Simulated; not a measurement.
Suppose InSe₅ takes space group P4/mmm (No. 123), with In on 1c; Se on 2e, 2h and 1a.

All numbers below come from DFT PBE, scalar-relativistic, plane waves, PAW. Cutoff 420 eV, Γ-centred mesh, Gaussian smearing, no spin polarisation.

The zero of energy is the elements' standard structures at the same level; no fitted shifts are applied.

**Question.** Which cell and coordinates does it relax to?

**Answer.**

Space group P4/mmm (No. 123). a = 4.183 Å, b = 4.183 Å, c = 9.621 Å, α = 90.00°, β = 90.00°, γ = 90.00°
| atom | site | symmetry | x | y | z |
| --- | --- | --- | --- | --- | --- |
| In | 1c | 4/mmm | 0.5000 | 0.5000 | 0.0000 |
| Se | 2e | mmm. | 0.0000 | 0.5000 | 0.5000 |
| Se | 2h | 4mm | 0.5000 | 0.5000 | 0.3146 |
| Se | 1a | 4/mmm | 0.0000 | 0.0000 | 0.0000 |

In is surrounded by 6 Se at 2.96–3.03 Å; Se on a site of symmetry mmm has 4 Se at 2.75 Å and 4 Se at 2.96 Å; Se on a site of symmetry 4mm is surrounded by 4 Se at 2.75 Å and 1 In at 3.03 Å; around Se on a site of symmetry 4/mmm lie 4 In at 2.96 Å. Another local minimum with the same sites may exist.

**Question.** And its energy and gap?

**Answer.** The energy over the elements is +0.23 eV/atom. The gap on the 10×10×4 mesh of the 6-atom cell is 0 eV (a metal). A positive value: parting into the elements would lower its energy.

The last run used Gaussian smearing of 0.10 eV. An odd number of electrons in the primitive cell allows no gap without spin; a larger cell or a magnetic state could open one. The cell is a metal run without spin; a magnetic state may lie lower. The reference form of Se is held partly by dispersion forces, which this level lacks. Symmetry constrained the relaxation, so the result can be a saddle point. Another cell of InSe5 relaxed alike, in P-62m, lies 59 meV/atom lower, so this cell isn't the stable form at this level.

Wall times with 6 atoms in the input, where recorded: PBE single point, 10 s; PBE cell relaxation (3 runs), 78 s to 3.6 min each. They ran on one thread of Arm Neoverse V1. Launch command: `dft run input.yaml --threads 1 --pin off --max-ram 2560MiB --backend cpu --events-out ev --progress --plain --runs-dir out`. Each time covers all that its run computed. The hosts were shared, and the program was a development build.
